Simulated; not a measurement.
# Structure optimisation: platinum, diamond

Level of theory: DFT, PBE, plane waves (420 eV) with PAW, scalar-relativistic.

k-point mesh 10×10×10, Fermi-Dirac smearing 0.1 eV, no spin polarisation. Cell and atoms relax.

Starting structure:

```yaml
crystal:
  lattice:
    - [0.0, 2.731412573, 2.731412573]
    - [2.731412573, 0.0, 2.731412573]
    - [2.731412573, 2.731412573, 0.0]
  atoms:
    - { symbol: Pt, position: [0.125, 0.125, 0.125] }
    - { symbol: Pt, position: [0.875, 0.875, 0.875] }
hamiltonian:
  xc: pbe
  pseudopotentials:
    kind: paw
    paw:
      Pt: "pseudopotentials/Pt.paw"
basis:
  ecutwfc: 420
  fft_grid_basis: typed
kpoints:
  mp_grid: { grid: [10, 10, 10], shift: [0, 0, 0] }
magnetization:
  spin_polarized: false
scf:
  occupations: { method: fermi_dirac, width: 0.1 }
relax:
  max_steps: 60
  f_tol: 0.01
  cell: {}
output:
  write_density: true
  write_potential: true
  elf: true
  volumetric_format: npy
```

**Question.** The pressure at the start is 30.4 GPa. By how much does the volume change?

**Answer.** From 20.38 to 24.13 Å³ per atom, 18.4 %. The final cell has a = 5.780 Å.

**Question.** How much energy does the relaxation gain?

**Answer.** 299.8 meV per atom.

Path of the relaxation (the plane waves are chosen anew near the end, which can shift the energy a little):

```csv
step,E − E(final) (meV/atom),V (Å³/atom),P (GPa),max force (eV/Å)
0,299.83,20.378,30.41,0.000
1,8.35,23.463,3.53,0.000
2,1.91,23.939,0.97,0.000
3,1.39,24.124,0.05,0.000
4,1.40,24.135,0.00,0.000
5,0.00,24.135,0.05,0.000
```

The PBE relaxation behind this (2 atoms in its input) took 17 s of wall time on one thread of Intel Xeon Platinum 8259CL (Skylake/Cascade Lake). Command: `dft run input.yaml --threads 1 --pin off --max-ram 3584MiB --backend cpu --events-out ev --progress --plain --runs-dir out`. The host was shared, so the time is rough. The program was a development build.
